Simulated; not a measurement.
An input:

```yaml
crystal:
  lattice:
    - [2.4548555625, 0.0, 0.0]
    - [-1.2274277813, 2.1259672797, 0.0]
    - [0.0, 0.0, 7.9550354861]
  atoms:
    - { symbol: Co, position: [0.0, 0.0, 1.0], spin: 1.625 }
    - { symbol: Co, position: [0.0, 0.0, 0.5], spin: 1.625 }
    - { symbol: Co, position: [0.3333333333, 0.6666666667, 0.25], spin: 1.645 }
    - { symbol: Co, position: [0.6666666667, 0.3333333333, 0.75], spin: 1.645 }
hamiltonian:
  xc: pbesol
  pseudopotentials:
    kind: paw
    paw:
      Co: "pseudopotentials/Co.paw"
basis:
  ecutwfc: 420
  fft_grid_basis: typed
kpoints:
  mp_grid: { grid: [19, 19, 6], shift: [0, 0, 0] }
magnetization:
  spin_polarized: true
scf:
  occupations: { method: fermi_dirac, width: 0.05 }
```

and its output:

```
Warning: the record states the generating functional pbe (its physics header spells it `PBE`), which answers neither for hamiltonian.xc's functional nor for the pbesol family's — results may be inconsistent (PPs are generated against a specific XC)
Engine: dft, x86_64-unknown-linux-gnu
Pseudopotentials: kind: paw
Pseudopotential: Co, paw, valence charge 17, recommended cutoff 420 eV (normal) 
Functional definition: PBEsol
  exchange = pbesol_x
  correlation = pbesol_c
Crystal: 4 atoms, lattice volume = 41.517 Å³
Basis set: ecut = 420 eV, 765 PW (Γ)
Bands: 45, of which v1, the nominal top of the filled ones, is band 34 counted from 1 (33 counted from 0)
Symmetry: 24 space group operations
Space group: P63/mmc (ITA 194), of the structure as read, at distance tolerance 3.5e-5 Å
Magnetic group: BNS 194.263 (UNI 1493), of the structure as read, at distance tolerance 3.5e-5 Å
k-points: 160 of 2166
Non-local potential: Co, projectors of the file, l = 0: 3, l = 1: 2, l = 2: 3, l = 3: 1
PAW form: soft (Blöchl's): semilocal exchange-correlation on the pseudo side does not see the compensation charge
PAW frozen core: Co, regenerated for the run's functional, and the local potential with it (the file was generated under x = pbe(κ = 0.804, μ = 0.2195149727645171), c = pbe(β = 0.06672455060314922))
PAW one-centre angular grid: Co, 590 points (default); XC on 64 Gauss nodes
Initial density: superposition of atomic densities (chi_scale 0.1, normalization cell)
Starting moments: Σ|m| = 6.54 μB on 4 of 4 sites
Initial wavefunctions: pseudopotential atomic-orbital guess
Functional: x = pbesol(κ = 0.804, μ = 0.12345679012345678), c = pbesol(β = 0.046)
SCF iter   1: F=—  HF=-20371.224151 eV  |F-HF|=—  |Δ(HF+E_count)|=         —  Δρ=1.27e-1 (↑3.84e-2 ↓1.27e-1)  dr2=6.44e0  dr2_m=7.71e-1  M=6.600 μB ∫|m|=6.811 μB  β_m=0.30  ethr=3.10e-3  ⟨swp⟩=5.7  Hψ=47768  notcnv=0  defer=13
Mixer restart at iter 1: flushing history
spin=Collinear: Kerker preconditioning applied to the charge; magnetization (m = ρ↑ − ρ↓) channel mixes plain (no charge-response kernel on spin).
SCF iter   2: F=—  HF=-20369.065425 eV  |F-HF|=—  |Δ(HF+E_count)|=    2.16e0  Δρ=6.28e-2 (↑2.81e-2 ↓6.28e-2)  dr2=4.86e-1  dr2_m=7.50e-1  M=6.780 μB ∫|m|=7.069 μB  β_m=0.39  ethr=3.10e-3  ⟨swp⟩=2.1  Hψ=24591  notcnv=0  defer=940
SCF iter   3: F=—  HF=-20370.480798 eV  |F-HF|=—  |Δ(HF+E_count)|=    1.42e0  Δρ=2.85e-2 (↑2.85e-2 ↓1.72e-2)  dr2=2.84e-2  dr2_m=1.87e-1  M=6.678 μB ∫|m|=7.061 μB  β_m=0.56  ethr=7.15e-4  ⟨swp⟩=2.1  Hψ=18794  notcnv=0  defer=943
SCF iter   4: F=—  HF=-20371.692979 eV  |F-HF|=—  |Δ(HF+E_count)|=    1.21e0  Δρ=1.80e-2 (↑1.80e-2 ↓8.02e-3)  dr2=1.52e-1  dr2_m=1.05e-2  M=6.518 μB ∫|m|=6.989 μB  β_m=0.78  ethr=4.18e-5  ⟨swp⟩=2.4  Hψ=28470  notcnv=0  defer=945
SCF iter   5: F=—  HF=-20371.950848 eV  |F-HF|=—  |Δ(HF+E_count)|=   2.58e-1  Δρ=4.90e-3 (↑4.90e-3 ↓2.78e-3)  dr2=1.40e-2  dr2_m=1.54e-3  M=6.418 μB ∫|m|=6.931 μB  β_m=0.80  ethr=4.18e-5  ⟨swp⟩=2.2  Hψ=28148  notcnv=0  defer=933
SCF iter   6: F=—  HF=-20371.955329 eV  |F-HF|=—  |Δ(HF+E_count)|=   4.48e-3  Δρ=2.82e-3 (↑2.53e-3 ↓2.82e-3)  dr2=6.10e-3  dr2_m=3.37e-4  M=6.406 μB ∫|m|=6.927 μB  β_m=0.70  ethr=2.06e-5  ⟨swp⟩=2.0  Hψ=24533  notcnv=0  defer=876
SCF iter   7: F=—  HF=-20371.954921 eV  |F-HF|=—  |Δ(HF+E_count)|=   4.08e-4  Δρ=4.75e-4 (↑4.75e-4 ↓3.65e-4)  dr2=1.06e-4  dr2_m=5.37e-6  M=6.403 μB ∫|m|=6.930 μB  β_m=0.85  ethr=8.97e-6  ⟨swp⟩=2.0  Hψ=22252  notcnv=0  defer=863
SCF iter   8: F=—  HF=-20371.954951 eV  |F-HF|=—  |Δ(HF+E_count)|=   2.95e-5  Δρ=1.55e-4 (↑8.36e-5 ↓1.55e-4)  dr2=1.52e-5  dr2_m=1.26e-6  M=6.405 μB ∫|m|=6.932 μB  β_m=0.92  ethr=1.56e-7  ⟨swp⟩=2.0  Hψ=25022  notcnv=0  defer=862
SCF iter   9: F=—  HF=-20371.954949 eV  |F-HF|=—  |Δ(HF+E_count)|=   1.61e-6  Δρ=5.12e-5 (↑2.12e-5 ↓5.12e-5)  dr2=1.14e-6  dr2_m=1.78e-7  M=6.404 μB ∫|m|=6.932 μB  β_m=0.96  ethr=2.23e-8  ⟨swp⟩=2.0  Hψ=19314  notcnv=0  defer=862
SCF iter  10: F=—  HF=-20371.954950 eV  |F-HF|=—  |Δ(HF+E_count)|=   3.44e-7  Δρ=3.93e-5 (↑2.48e-5 ↓3.93e-5)  dr2=1.06e-6  dr2_m=4.48e-8  M=6.404 μB ∫|m|=6.932 μB  β_m=0.98  ethr=1.68e-9  ⟨swp⟩=1.0  Hψ=14400  notcnv=0  defer=862
SCF iter  11: F=—  HF=-20371.954950 eV  |F-HF|=—  |Δ(HF+E_count)|=   9.63e-8  Δρ=8.05e-6 (↑2.79e-6 ↓8.05e-6)  dr2=2.10e-8  dr2_m=4.92e-9  M=6.404 μB ∫|m|=6.932 μB  β_m=0.97  ethr=1.56e-9  ⟨swp⟩=2.0  Hψ=19150  notcnv=0  defer=862
SCF iter  12: F=—  HF=-20371.954950 eV  |F-HF|=—  |Δ(HF+E_count)|=   5.24e-9  Δρ=7.38e-6 (↑2.88e-6 ↓7.38e-6)  dr2=2.85e-8  dr2_m=2.20e-9  M=6.404 μB ∫|m|=6.932 μB  β_m=0.98  ethr=3.09e-11  ⟨swp⟩=1.6  Hψ=15363  notcnv=0  defer=862
SCF iter  13: F=-20371.954950 eV  HF=-20371.954950 eV  |F-HF|=1.99e-9  |Δ(HF+E_count)|=  5.02e-10  Δρ=1.95e-6 (↑5.15e-7 ↓1.95e-6)  dr2=2.20e-9  dr2_m=2.13e-10  M=6.404 μB ∫|m|=6.932 μB  ethr=3.09e-11  ⟨swp⟩=1.0  Hψ=33914  notcnv=0
SCF 1 converged in 13 iterations: F = -20371.954950 eV  dr2 = 2.20e-9
SCF converged after 13 iterations
Magnetization: 6.4044 μB (37.2022 up, 30.7978 down)
Absolute magnetization: 6.9342 μB (∫|ρ↑−ρ↓|, with the PAW one-centre terms)
Spin contamination: 0.0903 ħ² per cell (⟨S²⟩ above its minimum at these occupations)
Per-site moments (μB) at R_I (Å): [(1.6525286464330677, 1.00737312328218), (1.6525286464330677, 1.0073731232821799), (1.6720650773010444, 1.00737312328218), (1.6720650773010435, 1.0073731232821799)]
Free energy (F): -20371.954950 eV
Harris-Foulkes:  -20371.954950 eV  (|F-HF|=1.99e-9)
Internal energy: -20371.925627 eV  (E = F + TS)
E sigma→0 (E₀):  -20371.940288 eV
Entropy (-TS):   -0.029322 eV (-7.331 meV/atom)
Fermi energy:    19.588997 eV
--- Per-component energies (eV) ---
  E_band       = -916.972011
  E_kinetic    = 1820.126263
  E_local      = -11072.518932  (includes V_loc(G=0)·N_el)
  E_nonlocal   = 1821.948667
  E_hartree    = 4640.897240
  E_xc         = -632.901297
  E_vxc        = -820.584239  (∫ρ·V_xc dr)
  E_paw        = -5930.153068  (= ΣΔE_a)
  E_vpaw       = -1947.736862  (= ΣTr[D̂ρ^β])
  E_aug_tail   = 0.000261  (compensation charges beyond the density's cutoff)
  E_ewald      = -11020.078437
  E_core_change = 0.753677  (= ΣΔE_core)
  E_smearing   = -0.029322  (= −TS)
  E_closure    = -0.000000  (closes the sum)
  Σ components = -20371.954950   (vs F -20371.954950, Δ=0.00e0)
```

Cost: the run behind this (4 atoms in its input) needed 15 s on 2 threads of Intel Xeon Platinum 8559C (Emerald Rapids). The host was shared, so the time is rough. The program was a development build.
